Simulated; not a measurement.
## SiTe$_{2}$

```xyz
3
Lattice="0.0000 3.4735 3.4735 3.4735 0.0000 3.4735 3.4735 3.4735 0.0000" Properties=species:S:1:pos:R:3 pbc="T T T"
Si    0.0000    0.0000    0.0000
Te    1.7368    1.7368    1.7368
Te    5.2103    5.2103    5.2103
```

Atoms are numbered in the order listed.

The structure comes from a relaxation in the same program, started in the fluorite type, and has space group Fm-3m. Whether it is a known phase or the ground state wasn't checked.

No spin–orbit coupling, which matters for the heavy atoms here.

Methods: DFT, PBE, all-electron LAPW, scalar-relativistic; DFT, PBE, PAW with the program's default frozen-core files, scalar-relativistic.

For LAPW: a Γ-centred 10×10×10 k mesh, Fermi–Dirac smearing of 0.05 eV, basis error target 1 meV/atom, no spin polarisation. PAW takes a cutoff of 420 eV at this cell. The runs share mesh, smearing and spin set-up. Values come from LAPW unless marked.

```
Band gap                                          : none: bands cross the Fermi level, a metal
Density of states at the Fermi level (0.2 eV bin) : 1.87 states/eV per cell
Volume per atom                                   : 27.94 Å³
Pressure at this cell                             : 0.03 GPa
```

Task: Predict this quantity. Bader charges (from the PAW run).

Result: Si1 +0.32, Te2 -0.16 e.

Task: Give the computed value. Löwdin charges (with 0.20 e of the cell spilling out of the atomic basis, so their sizes and signs hang on that basis).

Result: Si1 -0.11, Te2 0.16 e.

Timing: of two timed runs behind this (inputs of 3 atoms), the shorter took 21 s of wall time and the longer 23 s, on one thread (processor not recorded). The program was a development build.
